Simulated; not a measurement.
Theory: DFT PBE, scalar-relativistic, plane waves, PAW. All cells share a 420 eV cutoff and Γ-centred k meshes spaced about 0.3 Å⁻¹ or finer (0.25 for metals, 2π included). No spin polarisation in the final relaxations.

These are static total energies at zero pressure. All come from trial cells, and lower structures may exist.

Task: Which of these relaxed structures of BeZn₃Te₄ is the lowest in energy?
A.

```xyz
8
Lattice="4.2696 0.0000 0.0000 0.0000 4.2696 0.0000 0.0000 0.0000 12.1630" Properties=species:S:1:pos:R:3 pbc="T T T"
Be    2.1348    2.1348    0.0000
Zn    0.0000    0.0000    9.2420
Zn    2.1348    2.1348    6.0815
Zn    0.0000    0.0000    2.9210
Te    0.0000    2.1348    4.5004
Te    2.1348    0.0000    1.3274
Te    0.0000    2.1348   10.8356
Te    2.1348    0.0000    7.6626
```

B.

```xyz
8
Lattice="-3.0254 3.0254 6.0383 3.0254 -3.0254 6.0383 3.0254 3.0254 -6.0383" Properties=species:S:1:pos:R:3 pbc="T T T"
Be    0.0000    0.0000    0.0000
Zn    3.0254    0.0000    3.0191
Zn    0.0000    3.0254    3.0191
Zn    0.0000    0.0000    6.0383
Te    1.6020    1.6020    4.5998
Te    1.4234    1.4234   -1.4385
Te   -1.6020    1.6020    7.4768
Te    1.6020   -1.6020    7.4768
```

C.

```xyz
8
Lattice="4.2689 0.0000 0.0000 -2.1344 3.6970 0.0000 0.0000 0.0000 14.0896" Properties=species:S:1:pos:R:3 pbc="T T T"
Be    0.0000    0.0000    3.4987
Zn    0.0000    0.0000   10.5394
Zn    0.0000    2.4646    0.0694
Zn    0.0000    2.4646    6.9112
Te    0.0000    0.0000    1.0351
Te    0.0000    0.0000    7.8738
Te    0.0000    2.4646    4.2376
Te    0.0000    2.4646   11.4965
```

Result: B. It has Be and Zn ordered on zinc blende sites, space group I-42m (No. 121); the next, A, with Be and Zn ordered on zinc blende sites, space group P-4m2 (No. 115), lies 11 meV/atom higher. Counting Te atoms around Be and Zn (those within 1.25 times the shortest such distance or 1.15 times the sum of covalent radii, 1.27 where that leaves under three), the lowest and the next both have Be 4, Zn 4.

Spin–orbit coupling, which can matter for Te, is left out. With atoms moved at random, I-42m came back. Without a clear test, and held by symmetry: P-4m2 and P3m1.

Some types were kept out of the candidates beforehand, so the set may lack a known form.

Cost: 6 of the runs behind this (PBE cell relaxation; inputs of 8 atoms) took 33 s to 1.8 min of wall time each (median 49 s), on one thread of Intel Xeon 6975P-C (Granite Rapids). Launch command: `dft run input.yaml --threads 1 --pin off --max-ram 2560MiB --backend cpu --events-out ev --progress --plain --runs-dir out`. The hosts were shared, so the times are rough. The program was a development build.
